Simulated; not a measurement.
Level of theory: DFT PBE, scalar-relativistic, plane waves, PAW. All cells share a 420 eV cutoff and Γ-centred k meshes spaced at most about 0.3 Å⁻¹ (about 0.25 or finer for metals, 2π included). No spin polarisation.

All energies are static (0 K, no zero-point motion).

Two forms of Ta₂F were relaxed alike.

1.

```cif
data_structure
_symmetry_space_group_name_H-M 'C2/m'
_symmetry_Int_Tables_number 12
_cell_length_a 6.0390
_cell_length_b 2.7921
_cell_length_c 6.1340
_cell_angle_alpha 90.000
_cell_angle_beta 105.325
_cell_angle_gamma 90.000
_cell_volume 99.75
loop_
_atom_site_label
_atom_site_type_symbol
_atom_site_symmetry_multiplicity
_atom_site_Wyckoff_symbol
_atom_site_fract_x
_atom_site_fract_y
_atom_site_fract_z
_atom_site_occupancy
Ta1 Ta 4 i 0.59179 0.00000 0.82962 1
F1 F 2 c 0.00000 0.00000 0.50000 1
```

2.

```cif
data_structure
_symmetry_space_group_name_H-M 'R-3m:H'
_symmetry_Int_Tables_number 166
_cell_length_a 3.1395
_cell_length_b 3.1395
_cell_length_c 17.2280
_cell_angle_alpha 90.000
_cell_angle_beta 90.000
_cell_angle_gamma 120.000
_cell_volume 147.06
loop_
_atom_site_label
_atom_site_type_symbol
_atom_site_symmetry_multiplicity
_atom_site_Wyckoff_symbol
_atom_site_fract_x
_atom_site_fract_y
_atom_site_fract_z
_atom_site_occupancy
Ta1 Ta 6 c 0.00000 0.00000 0.77699 1
F1 F 3 a 0.00000 0.00000 0.00000 1
```

Problem. Which would you expect to be lower, and how large is the difference?

Solution. Cell 1 is lower, by 118 meV/atom. Cell 1 has space group C2/m (No. 12), 16.6 Å³/atom and no gap on its mesh; cell 2 has the anti-cadmium chloride type, space group R-3m (No. 166), 16.3 Å³/atom and no gap. Counting F atoms around Ta (those within 1.25 times the shortest such distance or 1.15 times the sum of covalent radii), cell 1 has Ta 2 and cell 2 has Ta 3. Both come from invented guesses.

Spin–orbit coupling, which can matter for Ta, is left out. In C2/m, R-3m an odd number of electrons in the primitive cell allows no gap without spin; a larger cell or a magnetic state could open one. A magnetic state wasn't ruled out in cells without spin, among them C2/m, R-3m. Cells relaxed within their symmetry can be saddle points.
